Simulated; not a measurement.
Elements on the sites of an ideal zinc blende lattice, at a guessed lattice constant:

```yaml
crystal:
  lattice:
    - [-5.41939, -5.41939, 0.00000]
    - [0.00000, 5.41939, 5.41939]
    - [-5.41939, 5.41939, -5.41939]
  atoms:
    - { symbol: B, position: [0.66667, 0.33333, 0.33333] }
    - { symbol: B, position: [0.16667, 0.33333, 0.33333] }
    - { symbol: B, position: [0.50000, 0.50000, 0.00000] }
    - { symbol: B, position: [0.00000, 0.50000, 0.00000] }
    - { symbol: Al, position: [0.83333, 0.66667, 0.66667] }
    - { symbol: Al, position: [0.33333, 0.66667, 0.66667] }
    - { symbol: Al, position: [0.66667, 0.83333, 0.33333] }
    - { symbol: Al, position: [0.16667, 0.83333, 0.33333] }
    - { symbol: As, position: [0.33333, 0.16667, 0.91667] }
    - { symbol: As, position: [0.83333, 0.16667, 0.91667] }
    - { symbol: As, position: [0.66667, 0.33333, 0.58333] }
    - { symbol: As, position: [0.16667, 0.33333, 0.58333] }
    - { symbol: As, position: [0.50000, 0.50000, 0.25000] }
    - { symbol: As, position: [0.00000, 0.50000, 0.25000] }
    - { symbol: As, position: [0.33333, 0.66667, 0.91667] }
    - { symbol: As, position: [0.83333, 0.66667, 0.91667] }
    - { symbol: As, position: [0.66667, 0.83333, 0.58333] }
    - { symbol: As, position: [0.16667, 0.83333, 0.58333] }
    - { symbol: As, position: [0.50000, 0.00000, 0.25000] }
    - { symbol: As, position: [0.00000, 0.00000, 0.25000] }
    - { symbol: In, position: [0.50000, 0.00000, 0.00000] }
    - { symbol: In, position: [0.00000, 0.00000, 0.00000] }
    - { symbol: In, position: [0.83333, 0.16667, 0.66667] }
    - { symbol: In, position: [0.33333, 0.16667, 0.66667] }
```

Cell and atoms were relaxed without symmetry on coarser meshes and computed once more. These are results of an electronic-structure code, DFT r2SCAN, scalar-relativistic, plane waves, PAW, not measurements.

Settings: cutoff 500 eV, Γ-centred mesh 4×4×3 on the computed 24-atom cell, Gaussian smearing of 0.02 eV; no spin polarisation.

The relaxation ran on 2×2×2 (shifted) k points with a smearing of 0.1 eV, from sites shaken by 0.02 Å.

Task: What does the relaxation give?

Result: A volume of 21.12 Å³/atom and a gap on the mesh of 0.49 eV. It lies 0.16 eV/atom below the elements' standard states (static lattices, no corrections for gases). The atoms leave their sites by 0.26 Å (root mean square) and 0.53 Å at most, and the cell stretches by up to 1.9 % at fixed volume.

```
CELL_PARAMETERS angstrom
-5.48442 -5.41075 0.02561
-0.07534 5.46048 5.62654
-5.52441 5.47635 -5.56706
ATOMIC_POSITIONS crystal
B 0.66902 0.33786 0.31495
B 0.16899 0.33790 0.31498
B 0.49423 0.48433 0.01556
B 0.99420 0.48433 0.01555
Al 0.82755 0.64917 0.67888
Al 0.32737 0.64914 0.67890
Al 0.66720 0.83134 0.34130
Al 0.16718 0.83138 0.34124
As 0.35163 0.21152 0.92082
As 0.85157 0.21151 0.92078
As 0.67836 0.36096 0.53231
As 0.17824 0.36090 0.53233
As 0.48986 0.47910 0.23716
As 0.98983 0.47909 0.23716
As 0.31013 0.61662 0.93901
As 0.81021 0.61664 0.93899
As 0.66117 0.81837 0.59725
As 0.16129 0.81859 0.59719
As 0.51598 0.03102 0.27270
As 0.01598 0.03105 0.27267
In 0.49212 0.99065 0.00332
In 0.99215 0.99072 0.00325
In 0.84021 0.18329 0.65059
In 0.34037 0.18352 0.65064
```

The final mesh leaves forces up to 0.09 eV/Å and stresses up to 0.7 GPa: the relaxation ran on a coarser mesh, so the cell's shape, its bonds and its energy belong partly to that mesh.

The gap is read on a mesh, which can miss the band edges, so it can be too wide.

Cost: 2 runs of about 40 core-minutes in all (earlier runs that led there not counted), on Intel Xeon Processor @ 2.50GHz (Skylake/Cascade Lake) (shared hosts).